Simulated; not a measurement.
Surface calculation: bcc Mo (110), 5 layers

The slab is cut from the bcc crystal, the stable phase, as relaxed on PAW files (15.64 Å³/atom), with 16 Å of vacuum and a dipole correction:

```
Mo
1.0
     2.72858    0.00000    0.00000
    -0.90953    2.57253    0.00000
     0.00000    0.00000   24.91150
Mo
5
Direct
  0.00000 0.00000 0.32114
  0.50000 0.50000 0.41057
  0.00000 0.00000 0.50000
  0.50000 0.50000 0.58943
  0.00000 0.00000 0.67886
```

Level of theory: DFT with r²SCAN, scalar-relativistic, in the program; a Γ-centred 13×13×1 k mesh, Fermi–Dirac smearing of 0.08 eV, no spin polarisation. LAPW: all electrons, basis error target 1 meV/atom; PAW: frozen-core files, cutoff 500 eV.

The bulk energy comes from a cell in the slab's orientation on a 13×13×8 mesh. The surface energy is (E(slab) − N·E(bulk))/2A at zero smearing, the mean of both faces; thin slabs carry quantum-size effects.

The PAW files were made under PBE.

Problem. As cut, the LAPW slab lies 2.753 eV above 5 atoms of bulk. What surface energy is that?

Solution. Over two faces of 7.02 Å² it is 196.1 meV/Å², and times 16.02 J/m² per eV/Å² that gives γ = 3.142 J/m².

| method | γ as cut (J/m²) | γ relaxed (J/m²) | Φ as cut (eV) | Φ relaxed (eV) |
| --- | --- | --- | --- | --- |
| LAPW | 3.142 | 3.045 | 4.67 | 4.52 |
| PAW | 3.140 | 3.042 | 4.67 | 4.52 |

Problem. How do the spacings between the planes relax?

Solution. From the bottom face up: d12 -4.9 % of 2.228 Å, d23 +0.6 % of 2.228 Å, d34 +0.6 % of 2.228 Å, d45 -4.9 % of 2.228 Å.

Problem. A field of 0.3 V/Å is applied along the normal, atoms held. What follows?

Solution. LAPW finds an induced dipole of 0.1492 e·Å a cell (PAW 0.1493), that is 12.82 Å for 4πα over the area, against 8.72 Å between the outer atoms.

Problem. What changes if relativity is switched off, at the same positions?

Solution. LAPW then gives: no gap, work function 4.44 eV.

Problem. A 3d core hole is made on one atom of each kind in every 1×1 cell (PAW hole dataset, neutral cell, valence without spin). What does it cost by layer?

Solution. layer 1 229.47 eV, layer 2 229.83 eV, layer 3 229.76 eV. Shifts between layers mean more than the absolute values, and a whole layer of holes screens otherwise than one hole.

Cost: 10 timed runs behind this (inputs of 2 to 5 atoms) took 8.8 s to 6.1 min of wall time each (median 2.9 min), on 2 threads of Intel Xeon Platinum 8488C (Sapphire Rapids). Launch command: `dft run input.yaml --threads 2 --pin off --max-ram 4096MiB --backend cpu --events-out ev --progress --plain --runs-dir out`. The hosts were shared, so the times are rough. The program was a development build.
